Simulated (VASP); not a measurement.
# AlNi: phonons at the zone centre

AlNi, Pm-3m (no. 221), 2 atoms in the cell. LDA, zone-centre phonons; PAW potentials Ni, Al (LDA set).

Geometry: relaxed with this functional.

## Input

INCAR:
```
  PREC = Accurate
  ENCUT = 490
  EDIFF = 1E-8
  ISMEAR = 1
  SIGMA = 0.2
  LREAL = False
  LASPH = True
  ALGO = Normal
  NELM = 120
  LWAVE = False
  LCHARG = False
  GGA = CA
  ISPIN = 2
  MAGMOM = 1 0
  LORBIT = 11
  LMAXMIX = 4
  IBRION = 6
  NFREE = 2
  POTIM = 0.015
  NSW = 1
  ISIF = 2
  KPAR = 2
  ADDGRID = False
```

KPOINTS:
```
Automatic mesh
0
Gamma
  14 14 14
  0 0 0
```

POSCAR:
```
AlNi
1.0
    2.8342532337      0.0000000000      0.0000000000
    0.0000000000      2.8342532337      0.0000000000
    0.0000000000      0.0000000000      2.8342532337
Ni Al
1 1
Direct
    0.5000000000      0.5000000000      0.5000000000
    0.0000000000      0.0000000000      0.0000000000
```

Commands:
```
cat potpaw_LDA.64/Ni/POTCAR potpaw_LDA.64/Al/POTCAR > POTCAR
mpirun -np 2 vasp_std > vasp.out
```

## Result

- Highest optical mode (cm⁻¹): 308
- Lowest optical mode (cm⁻¹, negative if imaginary): 308

Optical modes at the zone centre:

| cm⁻¹ |
|---|
| 308.1 |
| 308.1 |
| 308.1 |

Limits: the cell was relaxed beforehand at a higher cutoff and on a dense mesh; whether these settings would do for relaxing it wasn't tried.

VASP 6.6.1 took 104 s on 2 cores (Intel Xeon Platinum 8259CL @ 2.50GHz (Skylake/Cascade Lake)), a shared host.
